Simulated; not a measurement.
Method: DFT PBE, scalar-relativistic, plane waves, PAW. All cells share a 420 eV cutoff and Γ-centred k meshes spaced at most about 0.3 Å⁻¹ (about 0.25 or finer for metals, 2π included). Spin is collinear.

All energies are static (0 K, no zero-point motion).

Two relaxed structures of VMoS3:

A. (opposed moments near 1.1 μB on the magnetic atoms; signs in the order of the file + − 0 0 0 0 0 0 0 0)

```yaml
crystal:
  lattice:
    - [2.86382, 1.65343, 5.81293]
    - [-2.86382, 1.65343, 5.81293]
    - [0.00000, -3.30686, 5.81293]
  atoms:
    - { symbol: V, position: [0.66699, 0.66699, 0.66699] }
    - { symbol: V, position: [0.33301, 0.33301, 0.33301] }
    - { symbol: Mo, position: [0.83401, 0.83401, 0.83401] }
    - { symbol: Mo, position: [0.16599, 0.16599, 0.16599] }
    - { symbol: S, position: [0.90844, 0.58570, 0.25946] }
    - { symbol: S, position: [0.25946, 0.90844, 0.58570] }
    - { symbol: S, position: [0.58570, 0.25946, 0.90844] }
    - { symbol: S, position: [0.09156, 0.41430, 0.74054] }
    - { symbol: S, position: [0.74054, 0.09156, 0.41430] }
    - { symbol: S, position: [0.41430, 0.74054, 0.09156] }
```

B. (opposed, unequal moments (V +1.5, V -0.5 μB) on the magnetic atoms; signs in the order of the file + − 0 0 0 0 0 0 0 0)

```yaml
crystal:
  lattice:
    - [2.84343, 1.64166, 5.89537]
    - [-2.84343, 1.64166, 5.89537]
    - [0.00000, -3.28331, 5.89537]
  atoms:
    - { symbol: V, position: [0.50000, 0.50000, 0.50000] }
    - { symbol: V, position: [0.00000, 0.00000, 0.00000] }
    - { symbol: Mo, position: [0.33210, 0.33210, 0.33210] }
    - { symbol: Mo, position: [0.66790, 0.66790, 0.66790] }
    - { symbol: S, position: [0.23686, 0.59106, 0.91462] }
    - { symbol: S, position: [0.91462, 0.23686, 0.59106] }
    - { symbol: S, position: [0.59106, 0.91462, 0.23686] }
    - { symbol: S, position: [0.76314, 0.40894, 0.08538] }
    - { symbol: S, position: [0.08538, 0.76314, 0.40894] }
    - { symbol: S, position: [0.40894, 0.08538, 0.76314] }
```

Problem. Which would you expect to be lower, and how large is the difference?

Solution. A is lower, by 14 meV/atom. A has the ilmenite type, space group R-3 (No. 148), 16.5 Å³/atom and no gap on its mesh; B has space group R-3 (No. 148), 16.5 Å³/atom and no gap. Counting S atoms around Mo and V (those within 1.25 times the shortest such distance or 1.15 times the sum of covalent radii), A and B both have V 6, Mo 6. Both come from invented guesses.

The k mesh leaves some 4 meV/atom of noise in the energy of each metallic cell. No Hubbard U is applied to the 3d shell of V. Another magnetic order may lie lower. Cells relaxed within their symmetry can be saddle points.
